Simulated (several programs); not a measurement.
# What each method gives for LaN (zincblende)

LaN built on the zincblende prototype, relaxed with r2SCAN in the unnamed code, was computed with several methods. It is cubic, F-43m (No. 216); conventional cell a = 5.605 Å, 22.01 Å³ an atom. Around La lie 4 N at 2.43 Å; around N lie 4 La at 2.43 Å. No spin polarisation. The prototype was imposed, so other structures may be more stable.

```cif
data_structure
_symmetry_space_group_name_H-M 'F-43m'
_symmetry_Int_Tables_number 216
_cell_length_a 5.6048
_cell_length_b 5.6048
_cell_length_c 5.6048
_cell_angle_alpha 90.000
_cell_angle_beta 90.000
_cell_angle_gamma 90.000
_cell_volume 176.07
loop_
_atom_site_label
_atom_site_type_symbol
_atom_site_symmetry_multiplicity
_atom_site_Wyckoff_symbol
_atom_site_fract_x
_atom_site_fract_y
_atom_site_fract_z
_atom_site_occupancy
La1 La 4 a 0.00000 0.00000 0.00000 1
N1 N 4 d 0.25000 0.25000 0.75000 1
```

Gaps and times are for a single point on this cell; volume and bulk modulus come from each method's own relaxation or energy curve at fixed shape. Times are rough, from shared hosts (Arm Neoverse N1; Arm Neoverse V1), and each method has its own mesh and cell size. A dagger marks a closed or tiny gap in a crystal that DFT finds insulating: a failure of the method or a wrong SCF state. PM6 (MOPAC), PM7 (MOPAC), GFN1-xTB (tblite) treat a cluster of cells at its zone centre, which samples few k points: where these miss a band edge, the gap comes out too large for that reason alone. Gaps from k meshes are read at a limited set of points (mesh, symmetry points, PBE's band edges), so each method's own least gap may be somewhat smaller. xTB and the PM methods were fitted mostly to molecules, and can miss a solid's gap by electronvolts. Times of the plane-wave ladder aren't listed, since it ran on unlike processors and cards. d marks a direct gap, i an indirect one (no mark: not told apart), a dash a value that wasn't computed or didn't pass its checks.

| method | kind | gap (eV) | own volume (Å³/atom) | bulk modulus (GPa) | atoms computed | processor time |
| --- | --- | --- | --- | --- | --- | --- |
| PBEsol | semilocal | – | 21.33 | – | 2 | – |
| light PBE (260 eV and a coarse mesh) | light plane-wave | 1.24 i | – | – | 2 | 1.3 s |
| LDA | semilocal | 1.00 i | 20.86 | – | 2 | – |
| PBE | semilocal | 1.17 i | 22.10 | 86 | 2 | – |
| r2SCAN | semilocal | 1.51 i | 22.01 | 90 | 2 | – |
| GFN1-xTB (tblite) | tight binding | 0.00† | – | – | cluster | – |
| PBE+SOC | semilocal | 1.09 i | – | – | 2 | – |
| PM7 (MOPAC) | semi-empirical | 9.53 | – | – | cluster | – |
| PM6 (MOPAC) | semi-empirical | 4.36 | – | – | cluster | – |
| LC-ωPBE | hybrid | 6.92 i | – | – | 2 | – |
| PBE0 | hybrid | 2.85 i | – | – | 2 | – |
| HSE06 | hybrid | 2.17 i | 21.86 | – | 2 | – |
| DDH-PBE0 | hybrid | 2.00 i | – | – | 2 | – |
| Hartree-Fock | exact exchange | 8.40 i | – | – | 2 | – |
| HSE06+SOC | hybrid | 2.08 i | – | – | 2 | – |

Against HSE06 (2.17 eV) and with closed or daggered gaps left aside, the nearest gap at the points sampled is that of HSE06+SOC (-0.09 eV) and the farthest that of PM7 (MOPAC) (+7.36 eV). HSE06 is only a yardstick of convenience, and nearness to it can be luck.

Volumes against r2SCAN's: PBEsol -3.1 %, LDA -5.2 %, PBE +0.4 %, HSE06 -0.7 %.

Runs without a result: GFN2-xTB (tblite) (single point), GLLB-SC (GPAW) (single point), PBE/single zeta (GPAW) (single point).

Only the rows marked +SOC include spin-orbit coupling.
